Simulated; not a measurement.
# BeF2: the band gap up the ladder of functionals

The task here is to estimate one member of a computed series from the others.

Program: an electronic-structure code. PAW datasets, plane waves. All values are calculated for a non-magnetic cell, which may be hypothetical.

### The structure to begin with

The cell was relaxed beforehand with r2SCAN.

It is cubic, Fm-3m (No. 225); a = 4.522 Å in the conventional setting, 7.71 Å³ an atom. Be has 8 F at 1.96 Å; F has 4 Be at 1.96 Å.

The structure in full:

Space group Fm-3m (No. 225). a = 4.522 Å, b = 4.522 Å, c = 4.522 Å, α = 90.00°, β = 90.00°, γ = 90.00°
```
atom  site  symmetry       x       y       z
  Be    4a      m-3m  0.0000  0.0000  0.0000
   F    8c      -43m  0.2500  0.7500  0.7500
```

The first run:

File input.yaml:

```yaml
crystal:
  lattice:
    - [0.0, 2.2609827966, 2.2609827966]
    - [2.2609827966, 0.0, 2.2609827966]
    - [2.2609827966, 2.2609827966, 0.0]
  atoms:
    - { symbol: Be, position: [0.0, 0.0, 0.0] }
    - { symbol: F, position: [0.25, 0.25, 0.25] }
    - { symbol: F, position: [0.75, 0.75, 0.75] }
kpoints:
  mp_grid: { grid: [10, 10, 10] }
  band_path:
    path:
      - [[0.0, 0.0, 0.0], [0.5, 4.22551783822e-34, 0.5], [0.625, 0.25, 0.625]]
      - [[0.375, 0.375, 0.75], [0.0, 0.0, 0.0], [0.5, 0.5, 0.5], [0.5, 0.25, 0.75], [0.5, 4.22551783822e-34, 0.5]]
    npoints: 10
hamiltonian:
  xc: pbe
scf:
  occupations: { method: fermi_dirac, width: 0.02 }
  n_extra_bands: 4
output:
  forces: true
  stress: true
  eigenvalues: true
```

The run is started by

```sh
> dft run input.yaml --threads 2 --pin off --max-ram 2211MiB --backend cpu --events-out ev --progress --plain --runs-dir out
```

Steps of the session up to this table: Band structure with PBE; r2SCAN; Single point with HSE06; PBE0; LDA at the same geometry; One-shot GW from PBE; Quasiparticle levels, G0W0@PBE; Single point with DDH-PBE0; Hartree-Fock at the same geometry; Single point with r2SCAN0.

One table of the session follows, with a row left open; its other results are not shown here.

| level | gap (eV) |
| --- | --- |
| PBE | 6.41 |
| r2SCAN | 7.34 |
| HSE06 | 8.57 |
| PBE0 | 9.33 |
| LDA | 6.29 |
| G0W0@PBE (69 empty bands) | 9.47 |
| G0W0@PBE (171 empty bands) | 9.72 |
| DDH-PBE0 | 11.05 |
| Hartree-Fock | 18.90 |
| r2SCAN0 | ? |

**Question.** Estimate the row for r2SCAN0.

As computed: gap (eV): 9.97. In the column «gap (eV)» it lies between G0W0@PBE (171 empty bands) (9.72) and DDH-PBE0 (11.05).

Meshes: PBE 10×10×10, r2SCAN 10×10×10, HSE06 6×6×6, PBE0 6×6×6, LDA 10×10×10, DDH-PBE0 6×6×6, Hartree-Fock 6×6×6, r2SCAN0 6×6×6

LDA gives the least gap, 6.29 eV, and Hartree-Fock the largest, 18.90 eV. Against G0W0@PBE, PBE is short by 3.31 eV, at 66 % of it, and r2SCAN 76 %. PBE0 lies 0.77 eV above HSE06, which differs from it by screening the long-range exchange. Hartree-Fock lies above G0W0@PBE by 9.2 eV. No extrapolation in bands, cutoff or mesh was made for G0W0.

To keep in mind: Warnings in the runs' records: stress exchange threshold loose, stress scf threshold loose.

Run times: 10 timed runs behind this (inputs of 3 atoms) needed 0.77 to 56 s of wall time each (median 19 s), on 2 threads of Arm Neoverse V1. Of these: LDA single point, 0.77 s; PBE band structure, 0.96 s; r2SCAN single point, 1.5 s; PBE0 single point, 19 s; HSE06 single point, 19 s; r2SCAN0 single point, 27 s. Each time covers all that its run computed. The hosts were shared, so the times are rough. The program was a development build.
